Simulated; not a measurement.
## Structure relaxation of TlTe₂

Theory: DFT PBE, scalar-relativistic, plane waves, PAW. Cutoff 420 eV, Γ-centred k mesh, Gaussian smearing, no spin polarisation in the final step.

TlTe₂ was placed on the ThSi2 structure type (I4_1/amd, No. 141), with Tl in place of Th, Te in place of Si, at a guessed volume.

```
Tl Te
1.0
    -2.39906    2.39906    8.34147
     2.39906   -2.39906    8.34147
     2.39906    2.39906   -8.34147
Tl Te
2 4
Direct
  0.00000 0.00000 0.00000
  0.75000 0.25000 0.50000
  0.41650 0.41650 0.00000
  0.16650 0.66650 0.50000
  0.33350 0.83350 0.50000
  0.58350 0.58350 0.00000
```

Cell and atoms relax at zero pressure; the relaxation can't lower the symmetry of the start. After a coarse first stage the cell is made exact in the group found at 0.06 Å.

The zero of energy is the elements' standard structures at the same level; no fitted shifts are applied.

Question: What does it relax into?

Answer: It keeps I4_1/amd (No. 141). The result has the ThSi2 structure. Conventional cell: a = 5.018 Å, c = 18.970 Å. Tl is coordinated by 12 Te at 3.90–4.02 Å; around Te lie 2 Te at 2.94 Å and 1 Te at 3.21 Å.

```xyz
6
Lattice="-2.5092 2.5092 9.4848 2.5092 -2.5092 9.4848 2.5092 2.5092 -9.4848" Properties=species:S:1:pos:R:3 pbc="T T T"
Tl    0.0000    0.0000    0.0000
Tl    0.0000    2.5092    4.7424
Te    0.0000    0.0000    7.8783
Te    2.5092    0.0000    3.1359
Te    2.5092    0.0000    6.3489
Te    0.0000    0.0000   11.0913
```

Question: What are its volume, energy, density and gap?

Answer: The volume per atom is 39.81 Å³, the density is 6.39 g/cm³ and the energy over the elements is -0.01 eV/atom. The gap on the 10×10×10 mesh is 0 eV (a metal).

The final run used a 10×10×10 mesh on its 6-atom cell and 0.10 eV smearing. For metals, differences of a few meV/atom aren't resolved. Spin–orbit coupling is left out. Symmetry constrained the relaxation, so the result can be a saddle point. The steps took roughly 8 core-minutes in all.